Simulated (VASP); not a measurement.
# SnSe: transport in the constant relaxation-time approximation, by functional and spin-orbit coupling

SnSe, Fm-3m (no. 225), 2 atoms in the cell.

| Functional | Spin-orbit coupling | Variation | Dense mesh (KPOINTS_ELPH) | Electron mobility at 300 K (cm^2/(V s)) | Hole mobility at 300 K (cm^2/(V s)) | Electrons less holes for that mobility (10^18 cm^-3) | Holes less electrons for that mobility (10^18 cm^-3) | Seebeck coefficient under electron doping at 300 K (uV/K) | Time (s) |
|---|---|---|---|---|---|---|---|---|---|
| PBE | no | as recommended | 31 × 31 × 31 | 455 | 469 | 10.00 | 10.00 | -215 | 96 |
| PBEsol | no | as recommended | 31 × 31 × 31 | 449 | 500 | 10.00 | 10.00 | -203 | 99 |
| LDA | no | as recommended | 31 × 31 × 31 | 454 | 499 | 10.00 | 10.00 | -208 | 90 |
| r2SCAN | no | as recommended | 31 × 31 × 31 | 602 | 255 | 10.00 | 10.00 | -198 | 284 |
| PBE | no | the mesh of the spin-orbit run | 22 × 22 × 22 | 516 | 263 | 10.00 | 10.00 | -220 | 43 |
| PBE | no | range of temperatures, another relaxation time | 31 × 31 × 31 | 4551 | 4692 | 10.00 | 10.00 | -215 | 89 |
| PBE | no | linear energy grid | 31 × 31 × 31 | 455 | 469 | 10.00 | 10.00 | -215 | 76 |
| PBE | no | carriers typed another way | 31 × 31 × 31 | 421 | 433 | 18.34 | 18.34 | -175 | 106 |
| PBE | yes | spin-orbit coupling on | 22 × 22 × 22 | 360 | 154 | 10.00 | 10.00 | -257 | 168 |

Limits: Conductivity, mobility and heat conductivity scale with the typed relaxation time, here the same at all temperatures, so the change of scattering with temperature is missing; rows 1, 2, 3, 4, 5, 6, 7, 8: runs without spin-orbit coupling miss its shifts and splittings of the bands, which are large with heavy elements; convergence in the dense mesh isn't shown: a finer one can change the values by tens of percent, and electrons in a sharp valley severalfold.

## Input of the first row

INCAR:
```
ALGO = Normal ; EDIFF = 1E-8
EFERMI = MIDGAP ; ELPH_FERMI_NEDOS = 2001
ELPH_ISMEAR = -24 ; ELPH_MODE = TRANSPORT
ELPH_SCATTERING_APPROX = CRTA ; ELPH_SELFEN_CARRIER_DEN = -1e21 -1e20 -1e19 1e19 1e20 1e21
ELPH_SELFEN_TEMPS = 150 300 450 600 ; ENCUT = 320
GGA = PE ; ISMEAR = 0
KPAR = 4 ; LASPH = T
LCHARG = F ; LREAL = F
LWAVE = F ; NELM = 100
PREC = Accurate ; SIGMA = 0.01
TRANSPORT_NEDOS = 2001 ; TRANSPORT_RELAXATION_TIME = 1E-14
```

KPOINTS:
```
k-points
0
Gamma
  6 6 6
```

KPOINTS_ELPH:
```
Automatic mesh
0
Gamma
  31 31 31
  0 0 0
```

POSCAR:
```
SnSe
1.0
    0.0000000000      3.0100000000      3.0100000000
    3.0100000000      0.0000000000      3.0100000000
    3.0100000000      3.0100000000      0.0000000000
Sn Se
1 1
Direct
    0.0000000000      0.0000000000      0.0000000000
    0.5000000000      0.5000000000      0.5000000000
```

Commands:
```
cat potpaw_PBE.64/Sn_d/POTCAR potpaw_PBE.64/Se/POTCAR > POTCAR
mpirun -np 4 vasp_std > vasp.out
```

Changes of the last row against the first:
```
+ LSORBIT = True
+ GGA_COMPAT = False
+ MAGMOM = 6*0
- mpirun -np 4 vasp_std > vasp.out
+ mpirun -np 4 vasp_ncl > vasp.out
(KPOINTS_ELPH)
-  31 31 31
+  22 22 22
```

VASP 6.6.1 took 96 s on 4 cores (Intel Xeon Platinum 8259CL @ 2.50GHz (Skylake/Cascade Lake)), a shared host.
